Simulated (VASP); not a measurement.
System: ZrN (rock salt type, first atom moved by 0.06 Å along [111]), 2 atoms in the cell.

```yaml
crystal:
  lattice:
    - [0.00000, 2.30000, 2.30000]
    - [2.30000, 0.00000, 2.30000]
    - [2.30000, 2.30000, 0.00000]
  atoms:
    - { symbol: Zr, position: [0.00753, 0.00753, 0.00753] }
    - { symbol: N, position: [0.50000, 0.50000, 0.50000] }
```
Lattice in Å, positions in fractions of it.

Code and potentials: VASP, Zr_sv/N, 520 eV. Settings: k-mesh 4×4×4 Γ-centred; Fermi–Dirac smearing of 0.1 eV; no spin polarisation. For HSE06: HFSCREEN = 0.208; HFRCUT = 0; PRECFOCK = Normal.

Plain PBE gives:

```yaml
Pressure: 0.07 GPa
```

| atom | Fx (eV/Å) | Fy (eV/Å) | Fz (eV/Å) |
| --- | --- | --- | --- |
| Zr1 | -0.356 | -0.356 | -0.356 |
| N2 | 0.356 | 0.356 | 0.356 |

Problem. What changes under HSE06?

Solution. The pressure decreases by 5.69 GPa to -5.62 GPa; the forces move by 3 meV/Å (rms):

```csv
atom,Fx (eV/Å),Fy (eV/Å),Fz (eV/Å)
Zr1,-0.355,-0.355,-0.355
N2,0.355,0.355,0.355
```

VASP prints the stress at a fixed plane-wave basis, so it holds the Pulay stress of this cutoff.

The k-mesh is coarse, so these values belong to this mesh and can lie far from the converged ones. Potentials made with PBE were used with another functional (at least in: VASP, Zr_sv/N, 520 eV (HSE06)).

Of two timed runs behind this (inputs of 2 atoms), the shorter needed 3.6 s of wall time and the longer 6.7 min, on one MPI rank (processor not recorded). Launch command: `vasp_std`. The hosts were shared, so the times are rough.
